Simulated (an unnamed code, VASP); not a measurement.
**Two plane-wave programs on HCl**

```
Cl H
1.0
     7.41686    0.00000    0.00000
     0.00000    7.41686    0.00000
     0.00000    0.00000    7.41686
Cl H
8 8
Direct
  0.64447 0.81799 0.64084
  0.92523 0.14208 0.07826
  0.75283 0.27772 0.51744
  0.38836 0.30425 0.90088
  0.73616 0.61943 0.12629
  0.19511 0.50803 0.35794
  0.19101 0.88717 0.78308
  0.41350 0.97999 0.25745
  0.67232 0.98178 0.58647
  0.05866 0.25437 0.07773
  0.80603 0.23947 0.35572
  0.30795 0.16793 0.82069
  0.62879 0.74363 0.18477
  0.04773 0.59595 0.33360
  0.34158 0.82876 0.71558
  0.41742 0.10287 0.13275
```

Alike in both runs: functional r2SCAN; k mesh 1 × 1 × 1; occupations fermi-dirac, width 0.05 eV; no spin polarisation.

The unnamed code relaxed the structure, and its values are those at the end. VASP's run is a single point on that final structure, the one shown.

|  | VASP | unnamed code |
| --- | --- | --- |
| version | VASP 6.6.1 | unnamed code |
| potentials or method | VASP PAW PBE potentials, release 64 (Cl, H) | scalar-relativistic, plane waves, PAW |
| plane-wave cutoff (eV) | 520 | 500 |
| valence electrons in the cell | 64 | 64 |

|  | VASP | unnamed code | unnamed code less VASP |
| --- | --- | --- | --- |
| rms of the force components (eV/Å) | 0.121 | 0.088 | -0.0327 |

Caveats: the PAW data sets were made with another functional, which shifts forces and pressure a little (VASP). r2SCAN opens gaps a little over a GGA but as a rule still falls short of measured ones.

How long it took:

|  | unnamed code | VASP |
| --- | --- | --- |
| wall time | 8.0 min | not given |
| run on | 1 thread | 1 core |
| processor | Arm Neoverse V1 | Intel Xeon Platinum 8488C (Sapphire Rapids) |
| launch command | `dft run input.yaml --threads 1 --pin off --max-ram 3072MiB --backend cpu --events-out ev --progress --plain --runs-dir out` | `mpirun -np 1 vasp_gam > vasp.out` |

Each run was timed once on a shared host, so it is rough. The unnamed code's time covers its whole relaxation, of 15 steps. The unnamed code was a development build. These times show the scale of the cost.
